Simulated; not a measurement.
All numbers below come from an electronic-structure code, DFT PBE, scalar-relativistic, plane waves, PAW. All cells share a 420 eV cutoff and Γ-centred k meshes spaced at most about 0.3 Å⁻¹ (about 0.25 or finer for metals, 2π included). No spin polarisation.

Each guess is relaxed in cell and atoms at zero pressure, on a coarse mesh first where it starts far from rest and then on a converged one. The steps can't lower the symmetry of the start, but it can rise. Energies are static (0 K, no zero-point motion).

Two unrelaxed guesses for AlHCl4:

Guess 1.

```
CELL_PARAMETERS angstrom
6.01064 0.00000 0.00000
-3.00532 5.20537 0.00000
0.00000 0.00000 4.61286
ATOMIC_POSITIONS crystal
Al 0.66667 0.33333 0.00000
H 0.00000 0.00000 0.00000
Cl 0.33333 0.66667 0.00000
Cl 0.16842 0.33683 0.50000
Cl 0.66317 0.83158 0.50000
Cl 0.16842 0.83158 0.50000
```

Guess 2.

```
CELL_PARAMETERS angstrom
4.48426 0.00000 0.00000
0.00000 4.48426 0.00000
0.00000 0.00000 6.47292
ATOMIC_POSITIONS crystal
Al 0.50000 0.50000 0.00000
H 0.00000 0.00000 0.50000
Cl 0.50000 0.00000 0.26574
Cl 0.50000 0.00000 0.73426
Cl 0.00000 0.50000 0.73426
Cl 0.00000 0.50000 0.26574
```

Problem. Where do they end, and which end is lower?

Solution. Guess 2 ends lower, by 0.65 eV/atom. Guess 1: P-6m2 at 24.1 Å³/atom → P-6m2 at 29.6 Å³/atom; Guess 2: P4/mmm at 21.7 Å³/atom → P4/mmm at 19.1 Å³/atom. The shortest distance is 2.52 Å (Cl–Cl) in the end of guess 1 and 2.60 Å (Al–Cl) in the end of guess 2. End of guess 1. Conventional cell: a = 5.037 Å, c = 8.074 Å. Al is surrounded by 3 H at 2.91 Å and 3 Cl at 2.91 Å; around H lie 3 Al at 2.91 Å and 3 Cl at 2.91 Å (long contacts); around Cl on a site of symmetry -6m2 lie 3 H at 2.91 Å and 3 Al at 2.91 Å; 1 more site not described. End of guess 2. Conventional cell: a = 4.283 Å, c = 6.262 Å. Al has 8 Cl at 2.60 Å; H has 8 Cl at 2.70 Å (long contacts); around Cl lie 2 Al at 2.60 Å, 2 H at 2.70 Å, 5 Cl at 2.97–3.03 Å and 1 Cl at 3.29 Å.

Ends held by symmetry can be saddle points. Neither end is the lowest form computed: that has space group P4/mmm (No. 123) and lies 0.45 eV/atom below the better end. No dispersion correction is applied, so the spacing and binding between layers, chains or molecules are poorly described (P-6m2), and this can change margins and order among such cells. With hydrogen, zero-point motion can shift such differences by 10 meV/atom or more. Some structure types and database cells were kept out of the candidates from the start, so a known form may be missing.
